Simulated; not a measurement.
BaO (h-MgO type): a relaxation of cell and atoms in a plane-wave code (PBEsol). The starting cell comes from a relaxation with PBE.

Input (YAML):
```yaml
crystal:
  lattice:
    - [4.5498965876, 0.0, 0.0]
    - [-2.2749482938, 3.9403260294, 0.0]
    - [0.0, 0.0, 5.6213602159]
  atoms:
    - { symbol: Ba, position: [0.3333333333, 0.6666666667, 0.25] }
    - { symbol: Ba, position: [0.6666666667, 0.3333333333, 0.75] }
    - { symbol: O, position: [0.6666666667, 0.3333333333, 0.25] }
    - { symbol: O, position: [0.3333333333, 0.6666666667, 0.75] }
kpoints:
  mp_grid: { grid: [6, 6, 4] }
hamiltonian:
  xc: pbesol
scf:
  occupations: { method: fermi_dirac, width: 0.02 }
relax:
  f_tol: 0.005
  cell: {}
output:
  write_density: true
  write_potential: true
  elf: true
  volumetric_format: npy
```

Command: `dft run input.yaml --threads 2 --pin off --max-ram 2211MiB --backend cpu --events-out ev --progress --plain --runs-dir out`.

Abridged output:
```
Functional definition: PBEsol
Crystal: 4 atoms, lattice volume = 100.780 Å³
Basis set: ecut = 420 eV, 1957 PW (Γ)
Bands: 20, of which v1, the nominal top of the filled ones, is band 16 counted from 1 (15 counted from 0)
Symmetry: 24 space group operations
Space group: P63/mmc (ITA 194)
k-points: 21 of 144
SCF iter   1: HF=-12852.044369 eV  Δρ=9.31e-3  dr2=7.74e-2
SCF iter   2: HF=-12852.033295 eV  Δρ=4.70e-3  dr2=1.98e-2
SCF iter   3: HF=-12852.029440 eV  Δρ=7.44e-4  dr2=4.55e-4
SCF iter   4: HF=-12852.029828 eV  Δρ=1.88e-4  dr2=4.41e-5
SCF iter   5: HF=-12852.029833 eV  Δρ=4.85e-5  dr2=2.64e-6
SCF iter   6: HF=-12852.029836 eV  Δρ=9.23e-6  dr2=1.71e-7
SCF iter   7: HF=-12852.029837 eV  Δρ=1.85e-6  dr2=5.30e-9
SCF 1 converged in 7 iterations: F = -12852.029837 eV  dr2 = 5.30e-9
relax step 1: F+E_penalty+E_count = -12852.02983668 eV  P = -2.483 GPa  Ω = 100.780 Å³
SCF 2 converged in 6 iterations: F = -12851.957242 eV  dr2 = 7.29e-8
relax step 2: F+E_penalty+E_count = -12851.95724183 eV  P = +5.840 GPa  Ω = 89.508 Å³  (rejected)
SCF 3 converged in 9 iterations: F = -12852.068720 eV  dr2 = 1.55e-12
relax step 3: F+E_penalty+E_count = -12852.06872020 eV  P = -0.334 GPa  Ω = 97.150 Å³
SCF 4 converged in 5 iterations: F = -12852.070160 eV  dr2 = 7.82e-9
relax step 4: F+E_penalty+E_count = -12852.07015951 eV  P = +0.024 GPa  Ω = 96.607 Å³
SCF 5 converged in 6 iterations: F = -12852.064767 eV  dr2 = 1.81e-11
relax step 5: F+E_penalty+E_count = -12852.06476748 eV  P = -0.079 GPa  Ω = 96.607 Å³  (SCF on a basis re-selected at this cell)
SCF 6 converged in 5 iterations: F = -12852.064988 eV  dr2 = 4.63e-10
relax step 6: F+E_penalty+E_count = -12852.06498762 eV  P = -0.002 GPa  Ω = 96.492 Å³
SCF 7 converged in 5 iterations: F = -12852.064750 eV  dr2 = 1.04e-11
relax step 7: F+E_penalty+E_count = -12852.06475004 eV  P = -0.004 GPa  Ω = 96.492 Å³  (SCF on a basis re-selected at this cell)
Free energy (F): -12852.064750 eV
Fermi energy:    8.138551 eV
--- Stress (GPa, compression-positive) ---
       -0.003530       0.000000       0.000000
        0.000000      -0.003530       0.000000
        0.000000       0.000000      -0.006355
  P = ⅓ Tr σ = -0.0045 GPa (-0.045 kbar)
--- Relaxed structure (5 steps of the walk, 4 accepted, 2 SCFs on fresh bases) ---
  F+E_penalty+E_count = -12852.06475004 eV
  cell:  # Å, volume = 96.4919 Å³
    - [4.491067, 0.000000, 0.000000]
    - [-2.245534, 3.889378, 0.000000]
    - [0.000000, 0.000000, 5.524097]
  atoms:
    - { symbol: Ba, position: [0.333333, 0.666667, 0.250000] }
    - { symbol: Ba, position: [0.666667, 0.333333, 0.750000] }
    - { symbol: O, position: [0.666667, 0.333333, 0.250000] }
    - { symbol: O, position: [0.333333, 0.666667, 0.750000] }
```

Planar averages along the third cell vector, from rho_z.tsv and v_z.tsv (valence density with its augmentation; electrostatic potential energy of an electron, of which only differences have a meaning):
```tsv
z (Å)	ρ (e/Å³)	v_es (eV)
0.00	0.068	8.84
0.14	0.076	8.72
0.41	0.144	7.46
0.55	0.209	6.33
0.69	0.291	4.93
0.83	0.386	3.10
1.10	0.588	-0.25
1.24	0.658	-1.28
1.38	0.684	-1.64
1.52	0.658	-1.28
1.80	0.489	1.26
1.93	0.386	3.10
2.07	0.291	4.93
2.21	0.209	6.33
2.49	0.100	8.28
2.62	0.076	8.72
2.76	0.068	8.84
2.90	0.076	8.72
3.18	0.144	7.46
3.31	0.209	6.33
3.45	0.291	4.93
3.59	0.386	3.10
3.87	0.588	-0.25
4.00	0.658	-1.28
4.14	0.684	-1.64
4.28	0.658	-1.28
4.56	0.489	1.26
4.70	0.386	3.10
4.83	0.291	4.93
4.97	0.209	6.33
5.25	0.100	8.28
5.39	0.076	8.72
```

The walk took 5 steps and changed the volume by -4.3 %. The last SCF, on a fresh basis, lies 8.7 meV an atom below the first. At the end: it is hexagonal, P6_3/mmc (No. 194); a = 4.491 Å, c = 5.524 Å in the conventional setting, 24.12 Å³ an atom. Ba has 5 O at 2.59–2.76 Å; O has 5 Ba at 2.59–2.76 Å.

The cell comes from a prototype generator: it can be a known phase or a hypothetical one. Spin polarisation is off.

Wall time of the runs with 4 atoms in the input: PBE band structure, 13 s; PBEsol relaxation, 26 s; PBE relaxation, 35 s. They ran on 2 threads (processor not recorded). The times give a sense of scale, and aren't a controlled comparison. The program was a development build.
